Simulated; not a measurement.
**Nb₅Si₃ single point**

The input, for the program (plane waves, PAW):

```yaml
crystal:
  lattice:
    - [-0.063892, 0.093027, 5.071033]
    - [5.155546, -4.946877, 2.380546]
    - [5.103658, 4.831098, -2.506743]
  atoms:
    - { symbol: Si, position: [0.673245, 0.505246, 0.836892] }
    - { symbol: Si, position: [0.156322, 0.131658, 0.500357] }
    - { symbol: Si, position: [0.314419, 0.50339, 0.174553] }
    - { symbol: Si, position: [0.838948, 0.844325, 0.530221] }
    - { symbol: Nb, position: [0.197052, 0.848598, 0.293446] }
    - { symbol: Nb, position: [0.028401, 0.714115, 0.853919] }
    - { symbol: Nb, position: [0.801783, 0.148256, 0.722418] }
    - { symbol: Nb, position: [0.912748, 0.29167, 0.145438] }
    - { symbol: Nb, position: [0.258595, 0.274873, 0.862042] }
    - { symbol: Nb, position: [0.40491, 0.8743, 0.71105] }
    - { symbol: Nb, position: [0.720439, 0.704186, 0.147133] }
    - { symbol: Nb, position: [0.575339, 0.146638, 0.30774] }
    - { symbol: Si, position: [0.222981, 0.010618, 0.00036] }
    - { symbol: Si, position: [0.734176, 0.002935, 0.006584] }
    - { symbol: Nb, position: [0.760206, 0.487646, 0.50092] }
    - { symbol: Nb, position: [0.261526, 0.47701, 0.503624] }
kpoints:
  mp_grid: { grid: [4, 3, 3], shift: [0.0, 0.0, 0.0] }
magnetization:
  spin_polarized: false
scf:
  occupations: { method: fermi_dirac }
  lower_state_search: "off"
  max_iter: 200
hamiltonian:
  pseudopotentials: { kind: paw }
  xc: pbe
basis:
  ecutwfc: 420
  fft_grid_basis: typed
output:
  forces: true
  stress: true
  eigenvalues: true
  populations: true
  elf: true
  write_potential: true
  volumetric_format: npy
  dos:
    e_range: [-12, 8]
    de: 0.05
    projected: { site_lists: { Nb: [Nb], Si: [Si] } }
checkpoint:
  read: saved_state
```

The run starts from an earlier solution of this cell. 

Output (shortened):

```
Free energy (F): -49345.7718 eV
Harris-Foulkes:  -49345.7718 eV  (|F-HF|=5.09e-11)
Internal energy: -49345.4725 eV  (E = F + TS)
E sigma→0 (E₀):  -49345.6221 eV
Entropy (-TS):   -0.2993 eV (-18.704 meV/atom)
Fermi energy:    16.2545 eV
--- Forces (eV/Å), atoms counted from 1 ---
  atom   1  Si    -0.2983    -0.2790    -0.7821
  atom   2  Si     1.8719    -3.5586     0.3491
  atom   3  Si    -0.7389    -0.2064     0.4266
  atom   4  Si    -2.3215    -0.9822     0.0167
  atom   5  Nb     0.1237     0.2444     0.7206
  atom   6  Nb     0.7097     1.9721     1.3410
  atom   7  Nb    -0.9131    -1.2467    -2.3521
  atom   8  Nb     0.5565     0.2014     0.2759
  atom   9  Nb     1.9294    -2.4795     2.6341
  atom  10  Nb    -1.3305     3.1302     0.2273
  atom  11  Nb     0.2563     0.3780    -1.3300
  atom  12  Nb    -0.9387    -0.1838    -0.8411
  atom  13  Si    -0.3328     3.4658     0.1051
  atom  14  Si     0.1194     0.0284    -0.0199
  atom  15  Nb     0.4421    -0.0609    -0.1441
  atom  16  Nb     0.8650    -0.4232    -0.6271
--- Stress (GPa, compression-positive) ---
       -1.2516       3.1437       2.8562
        3.1437      12.5694      -3.0941
        2.8562      -3.0941       4.1513
  P = ⅓ Tr σ = 5.1564 GPa (51.564 kbar)
```

Origin: a strained cell with displaced atoms, so it need not be a known compound. Caveats: the k mesh is coarse if the cell is a metal; atoms or cell far from equilibrium.

Cost: the run behind this (16 atoms in its input) needed 75 s of wall time on 2 threads (processor not recorded). The program was a development build.
